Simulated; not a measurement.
The elements of this relaxed trial crystal are hidden behind letters.

```
lattice vectors (Å)
   3.5726    0.0000    0.0000
   0.0000    3.5726    0.0000
   0.0000    0.0000   10.5976
fractional positions
X 0.5000 0.5000 0.2759
X 0.0000 0.0000 0.5000
X 0.5000 0.5000 0.7241
Z 0.0000 0.0000 0.0000
Q 0.5000 0.0000 0.1671
Q 0.5000 0.0000 0.6118
Q 0.0000 0.5000 0.3882
Q 0.0000 0.5000 0.8329
```

Computed with an electronic-structure code, DFT PBE, scalar-relativistic, plane waves, PAW. Settings of the last relaxation (8-atom cell): 420 eV, 6×6×4 k points, Gaussian smearing of 0.02 eV, no spin polarisation.

- Space group: P-4m2 (No. 115)
- Conventional cell: a = 3.573 Å, c = 10.598 Å
- Volume per atom: 16.91 Å³
- Density: 3.29 g/cm³
- Formation energy: −0.898 eV/atom
- Gap on the 6×6×4 mesh of the 8-atom cell: 2.83 eV

Energies are uncorrected and count from the elements' standard states at the same level.

Problem. X is an s-block element of period 2, Z is a d-block element of period 5 and Q is a p-block element of period 3. Which elements are they?

Solution. X = Be, Z = Cd, Q = S, so the formula is Be3CdS4. Density times volume gives a mean mass of 3.29 × 16.91/1.6605 = 33.5 u per atom, and this set has 33.5 u. Among the elements that the hints allow, noble gases aside, only these give it. Be on a site of symmetry 2mm has 4 S at 2.13–2.15 Å; Cd is surrounded by 4 S at 2.52 Å; around S on its first site lie 2 Be at 2.13 Å and 2 Cd at 2.52 Å; 2 more sites not described.

Kohn–Sham gaps at this level usually fall short of measured ones. A later test with randomly moved atoms came back to the same energy, though modes that don't fit the test's cell weren't probed. Another cell of the same search, in Pmn2_1, lies 16 meV/atom lower, so this cell isn't the stable form at this level.

Cost: 3 of the runs behind this (PBE cell relaxation; inputs of 8 to 16 atoms) needed 14 s to 4 min of wall time each, on one thread of AMD EPYC 7R43 (Zen 3). Launch command: `dft run input.yaml --threads 1 --pin off --max-ram 2560MiB --backend cpu --events-out ev --progress --plain --runs-dir out`. The hosts were shared with other jobs. The program was a development build.
